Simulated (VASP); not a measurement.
TiI2:

```
Ti I
1.0
     0.00000    3.66704    3.66704
     3.66704    0.00000    3.66704
     3.66704    3.66704    0.00000
Ti I
1 2
Direct
  0.00000 0.00000 0.00000
  0.25000 0.25000 0.25000
  0.75000 0.75000 0.75000
```

The cell comes from a database or a generator and needn't be the stable form of this composition.

```yaml
Program: VASP 6.6.1
Task: relaxation of cell and atoms
Functional: PBE
Dispersion: D2
Potentials_or_basis: VASP PAW PBE potentials, release 64 (Ti_sv, I)
Cutoff: 600 eV
k_mesh: 6 × 6 × 6
Occupations: fermi-dirac, width 0.05 eV
Spin: no spin polarisation
```

At the start: pressure -2.3 GPa; volume 32.87 Å³/atom.

Problem. Where does the relaxation end?

Solution. Over 7 steps the energy falls by 20.4 meV/atom and the volume is 30.24 Å³/atom (-8.0 %); space group Fm-3m (No. 225, to 0.05 Å).

The path:
| step | energy change (eV) | largest force (eV/Å) | pressure (GPa) | volume (Å³) |
| --- | --- | --- | --- | --- |
| 1 | 0.0000 | 0.0000 | -2.27 | 98.62 |
| 2 | -0.0588 | 0.0000 | -0.50 | 92.11 |
| 3 | -0.0611 | 0.0000 | -0.07 | 90.74 |
| 4 | -0.0611 | 0.0000 | 0.04 | 90.54 |
| 5 | -0.0611 | 0.0000 | 0.04 | 90.64 |
| 6 | -0.0610 | 0.0000 | -0.12 | 90.96 |
| 7 | -0.0611 | 0.0000 | -0.02 | 90.72 |

Final structure:
```
Ti I
1.0
     0.00000    3.56636    3.56636
     3.56636    0.00000    3.56636
     3.56636    3.56636    0.00000
Ti I
1 2
Direct
  0.00000 0.00000 0.00000
  0.25000 0.25000 0.25000
  0.75000 0.75000 0.75000
```

Caveat: atom-pairwise D2, TS and ULG terms overbind metals; pairwise dispersion overbinds metals, which lowers pressure and volume.

The PBE+D2 cell relaxation behind this (3 atoms in its input) needed 86 s of wall time on one MPI rank of Intel Xeon 6975P-C (Granite Rapids). Command: `mpirun -np 1 vasp_std > vasp.out`. The host was shared with other jobs.
